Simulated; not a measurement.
Notes on PbAu

```
Pb Au
1.0
    -0.17431    3.23617    3.60957
     3.41609   -0.00186    3.43712
     3.29512    2.94275    0.11911
Pb Au
1 1
Cartesian
  3.2945 2.8336 0.3347
  1.4030 1.3843 1.7681
```

Level: r2SCAN, no spin polarisation; 500 eV; 5×5×5 (shifted by 0, 0, 0.5 steps) mesh; fermi-dirac occupations (width 0.1 eV); the program, fixed geometry.

What do density and ELF say about some of the short contacts?

Pb–Au at 2.57 Å: least valence density 0.52 e/Å³ and ELF 0.30 there. Both are smooth PAW fields, read partly inside the augmentation spheres.

Is it stable against the elements?

0.43 eV an atom against the elements' usual phases (free molecules for gases, crystals otherwise, with no correction for O₂ or N₂), so at this geometry it isn't bound against them. Relaxing would lower it.

Is the cell too large or too small?

The pressure is -1.0 GPa (compression positive), so with the atoms held at these fractions the cell would first shrink; the forces are large, so a full relaxation may end otherwise. The principal stresses -5.2, -2.9, 4.9 GPa differ, so its shape would change too.

Where is the largest force?

The largest is on Pb1 (and as large on other atoms): 1.74 eV/Å, components (-0.66, -0.80, -1.40). It makes 163° with the line to a nearest neighbour, Au2 at 2.57 Å, pointing away from it.

What happens at the Fermi level?

It is a metal, with about 1.2 states/eV a cell as the mean within 0.25 eV of the Fermi level, mostly Pb p (79 %).

Which element gives electrons and which takes them?

Bader charges in e: Pb +0.62, Au -0.62. In the mean Pb gives up most and Au takes most.

Origin: a cell with a point defect, so it need not be a known compound. Caveats: the k mesh is coarse if the cell is a metal; atoms or cell far from equilibrium.

Run time: the run behind this (2 atoms in its input) took 19 s of wall time on 2 threads (processor not recorded). The program was a development build.
